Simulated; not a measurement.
**What DFT gives for ScPd3**

```xyz
4
Lattice="3.9993 -0.0090 0.0257 -0.0090 4.0712 0.0643 0.0257 0.0643 4.0825" Properties=species:S:1:pos:R:3 pbc="T T T"
Pd    0.1025    2.2069    2.1460
Pd    1.9273    3.9334    2.1314
Pd    2.1684    2.0973    4.0190
Sc    3.8994    4.0027    0.1894
```

Single point with a composed functional ({exchange: rpbe, correlation: lyp}), no spin polarisation. Cutoff 420 eV, PAW datasets, 5×5×5 (shifted by 0, 0.5, 0 steps) k mesh, fermi-dirac filling (width 0.1 eV).

**Charges.** Bader charges in e: Sc +1.56, Pd -0.53 to -0.50. In the mean Sc gives up most and Pd takes most.
**Contacts.** Pd–Pd at 2.51 Å: least valence density 0.47 e/Å³ and ELF 0.21 there. Pd–Sc at 2.65 Å: least valence density 0.28 e/Å³ and ELF 0.14 there. Both are smooth PAW fields, read partly inside the augmentation spheres.
**Forces.** The largest is on Pd2: 2.56 eV/Å, components (1.07, 2.29, -0.45). It makes 156° with the line to a nearest neighbour, Pd1 at 2.51 Å, pointing away from it.
**Electronic structure.** It is a metal, with about 2.4 states/eV a cell as the mean within 0.25 eV of the Fermi level, mostly Pd d (45 %), Sc d (26 %) and Sc s (14 %).
**Stress.** The pressure is 12.1 GPa (compression positive), so with the atoms held at these fractions the cell would first expand; the forces are large, so a full relaxation may end otherwise. The principal stresses 6.4, 10.8, 19.2 GPa differ, so its shape would change too.

Origin: a strained cell with displaced atoms, so it need not be a known compound. Caveats: the k mesh is coarse if the cell is a metal; atoms or cell far from equilibrium; forces of this functional can be a tenth off on these datasets.

The run behind this (4 atoms in its input) took 58 s of wall time on one thread (processor not recorded). The program was a development build.
